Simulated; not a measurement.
Method: DFT PBE, scalar-relativistic, plane waves, PAW. Settings: cutoff 420 eV, Γ-centred meshes spaced at most about 0.3 Å⁻¹ (2π included), Gaussian smearing. No spin polarisation.

All energies are static (0 K, no zero-point motion).

Two forms of In2GeO4 were relaxed alike.

A.

```cif
data_structure
_symmetry_space_group_name_H-M 'P4mm'
_symmetry_Int_Tables_number 99
_cell_length_a 3.7721
_cell_length_b 3.7721
_cell_length_c 7.0771
_cell_angle_alpha 90.000
_cell_angle_beta 90.000
_cell_angle_gamma 90.000
_cell_volume 100.70
loop_
_atom_site_label
_atom_site_type_symbol
_atom_site_symmetry_multiplicity
_atom_site_Wyckoff_symbol
_atom_site_fract_x
_atom_site_fract_y
_atom_site_fract_z
_atom_site_occupancy
In1 In 1 b 0.50000 0.50000 0.68441 1
In2 In 1 a 0.00000 0.00000 0.37204 1
Ge1 Ge 1 a 0.00000 0.00000 0.99631 1
O1 O 2 c 0.50000 0.00000 0.51048 1
O2 O 2 c 0.50000 0.00000 0.89602 1
```

B.

```cif
data_structure
_symmetry_space_group_name_H-M 'Fd-3m:1'
_symmetry_Int_Tables_number 227
_cell_length_a 9.3321
_cell_length_b 9.3321
_cell_length_c 9.3321
_cell_angle_alpha 90.000
_cell_angle_beta 90.000
_cell_angle_gamma 90.000
_cell_volume 812.70
loop_
_atom_site_label
_atom_site_type_symbol
_atom_site_symmetry_multiplicity
_atom_site_Wyckoff_symbol
_atom_site_fract_x
_atom_site_fract_y
_atom_site_fract_z
_atom_site_occupancy
In1 In 16 d 0.12500 0.87500 0.37500 1
Ge1 Ge 8 a 0.50000 0.00000 0.50000 1
O1 O 32 e 0.86312 0.13688 0.13688 1
```

**Question.** Which is lower in energy, and by how much?

**Answer.** B is lower, by 36 meV/atom. A has space group P4mm (No. 99), 14.4 Å³/atom and a gap of 0.27 eV on its mesh; B has the spinel type, space group Fd-3m (No. 227), 14.5 Å³/atom and a gap of 1.95 eV. Counting O atoms around Ge and In (those within 1.25 times the shortest such distance or 1.15 times the sum of covalent radii; the shortest distance is added where it is long for a bond; a slash parts the counts of unlike sites), A has In 4/8, Ge 4 and B has In 6, Ge 4 from 2.2 Å. In A, In on its first site has 4 O at 2.25 Å and 4 O at 2.41 Å; around Ge lie 4 O at 2.02 Å and 1 In at 2.66 Å; O on its first site has 4 In at 2.13–2.25 Å and 5 O at 2.67–2.73 Å; 2 more sites not described. In B, around In lie 6 O at 2.23 Å; around Ge lie 4 O at 2.21 Å; O has 1 Ge at 2.21 Å and 3 In at 2.23 Å. Both come from invented guesses. The lowest form computed isn't among them: it has space group P6_3 (No. 173), 19.5 Å³/atom and lies 14 meV/atom below the best shown.

Kohn–Sham gaps at this level usually fall short of measured ones. Cells relaxed within their symmetry can be saddle points. Some types were kept out of the candidates beforehand, so the set may lack a known form.
